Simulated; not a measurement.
# ⁴¹K nuclear quadrupole resonance in K3NaSe2O8

Cell: a structure deposited in the COD, its atoms then relaxed with PBE in this cell.

```
K Na Se O
1.0
     5.90600    0.00000    0.00000
    -2.95300    5.11475    0.00000
     0.00000    0.00000    7.55200
K Na Se O
3 1 2 8
Cartesian
  0.0000 3.4098 6.3070
  2.9530 1.7049 1.2450
  0.0000 0.0000 3.7760
  0.0000 0.0000 0.0000
  0.0000 3.4098 2.0996
  2.9530 1.7049 5.4524
  0.0000 3.4098 3.7442
  2.9530 1.7049 3.8078
  0.0000 1.8489 1.4964
  1.3518 4.1903 1.4964
  -1.3518 4.1903 1.4964
  1.6012 0.9245 6.0556
  2.9530 3.2658 6.0556
  4.3048 0.9245 6.0556
```

Atoms are numbered from 1 in the order listed; like atoms form one site, named after its first atom.

The numbers come from a DFT calculation (r2SCAN, plane waves and PAW, scalar-relativistic, 500 eV cutoff, Γ-centred 5×5×3 k-points, Fermi–Dirac smearing 0.02 eV).

⁴¹K: I = 3/2, Q = 73.40 mb (year-2017 value). Static lattice, zero field.

Problem. At which frequencies do the ⁴¹K NQR lines lie?

Solution. For I = 3/2 there is one line, ν = (|C_Q|/2)(1 + η²/3)^½. Sites with |C_Q| under 0.05 MHz are left out.

```tsv
site	atoms	V_zz (10²¹ V/m²)	C_Q (MHz)	η	line frequencies (MHz)
K3	3	-1.69	-3.00	0.00	1.50
```

Problem. And for ³⁹K (I = 3/2, Q = 60.30 mb) on K3?

Solution. C_Q scales with Q to -2.47 MHz, with lines at 1.23 MHz.

An axis of threefold or higher order runs through K3, so V_zz lies along it and η is zero.

The largest force is 0.7 eV/Å, so the atoms aren't at the calculated equilibrium and relaxing them would move these values.

The run behind this (14 atoms in its input) needed 37 s of wall time on one thread of Arm Neoverse V2. Launch command: `dft run input.yaml --threads 1 --pin off --max-ram 2560MiB --backend cpu --events-out ev --progress --plain --runs-dir out`. The host was shared with other jobs. The program was a development build.
